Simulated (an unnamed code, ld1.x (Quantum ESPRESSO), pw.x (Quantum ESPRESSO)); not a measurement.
From atom to crystal: TM potential for iridium (Ir)

iridium, norm-conserving Troullier–Martins (Kleinman–Bylander form), made with ld1.x (Quantum ESPRESSO) 7.5 (PBEsol, scalar-relativistic). Core [Xe] 4f14, reference 5d7 6s1.75 6p0.25. Waves: 6s (bound): rc 2.60 bohr; 6p (bound): rc 3.80 bohr; 5d (bound): rc 1.75 bohr. Local part: the d channel. Core correction: none.

Crystal test: bcc Ir in pw.x 7.5, no spin, 15³ k-points, Fermi–Dirac smearing 0.01 Ry, cutoffs 55/220 Ry. The lattice is a test structure that the element need not adopt, and mesh and smearing are coarse.

pw.x input:

```
&control
  calculation='scf', prefix='x', pseudo_dir='./', outdir='./tmp', tstress=.true., disk_io='none'
/
&system
  ibrav=0, nat=1, ntyp=1, ecutwfc=55, ecutrho=220, nbnd=12,
  occupations='smearing', smearing='fd', degauss=0.01
/
&electrons
  conv_thr=1e-09, mixing_beta=0.4, electron_maxstep=70
/
ATOMIC_SPECIES
Ir 1.0 Ir.UPF
CELL_PARAMETERS angstrom
  -1.53883760 1.53883760 1.53883760
  1.53883760 -1.53883760 1.53883760
  1.53883760 1.53883760 -1.53883760
ATOMIC_POSITIONS crystal
Ir 0.0000 0.0000 0.0000
K_POINTS automatic
15 15 15 0 0 0
```

```bash
pw.x < Ir.scf.in > Ir.scf.out
```

Question: How does the run end?

Answer: It converges; the pressure is -34.50 GPa against 0.36 GPa from all-electron LAPW. The largest radius (3.80 bohr) exceeds half the bond length (2.52 bohr), so the spheres overlap, which is one possible source of error among others. This is a poor potential for the solid. Note: ghost states, extra bound levels that the all-electron valence spectrum of the same l lacks: s at -60.9 eV, p at -10.7 eV. A true bound ghost makes a file unfit for plane-wave use. Atomic configuration tests: 1 of 7 tests not solved or not reliable. The log shows:

```
     scf convergence threshold =      1.0E-09
     Exchange-correlation= PBESOL
     number of k points=   120  Fermi-Dirac smearing, width (Ry)=  0.0100
     iteration #  1     ecut=    55.00 Ry     beta= 0.40
     total energy              =     -46.20279118 Ry
     estimated scf accuracy    <       7.94322777 Ry
     iteration #  2     ecut=    55.00 Ry     beta= 0.40
     total energy              =     -48.02813064 Ry
     estimated scf accuracy    <       0.65987818 Ry
     iteration #  3     ecut=    55.00 Ry     beta= 0.40
     total energy              =     -47.96968662 Ry
     estimated scf accuracy    <       0.19358382 Ry
     iteration #  4     ecut=    55.00 Ry     beta= 0.40
     total energy              =     -47.98007310 Ry
     estimated scf accuracy    <       0.00374228 Ry
     [... 2 iterations left out ...]
     iteration #  7     ecut=    55.00 Ry     beta= 0.40
     total energy              =     -47.98099818 Ry
     estimated scf accuracy    <       0.00000196 Ry
     iteration #  8     ecut=    55.00 Ry     beta= 0.40
     total energy              =     -47.98099857 Ry
     estimated scf accuracy    <       0.00000005 Ry
     iteration #  9     ecut=    55.00 Ry     beta= 0.40
     total energy              =     -47.98099858 Ry
     estimated scf accuracy    <          2.6E-09 Ry
     iteration # 10     ecut=    55.00 Ry     beta= 0.40
     the Fermi energy is    19.5047 ev
!    total energy              =     -47.98099858 Ry
     estimated scf accuracy    <          4.9E-11 Ry
     smearing contrib. (-TS)   =      -0.00392271 Ry
     The total energy is F=E-TS. E is the sum of the following terms:
     one-electron contribution =       6.24103144 Ry
     hartree contribution      =       4.78388912 Ry
     xc contribution           =      -8.31771627 Ry
     ewald contribution        =     -50.68428017 Ry
     convergence has been achieved in  10 iterations
          total   stress  (Ry/bohr**3)                   (kbar)     P=     -345.02
     Message from routine punch:
     Nothing written, as per user request (disk_io='none')
```

One of the runs behind this needed 3.1 s of wall time on one thread of Arm Neoverse V2. The machine was shared with other jobs, which can slow a run.
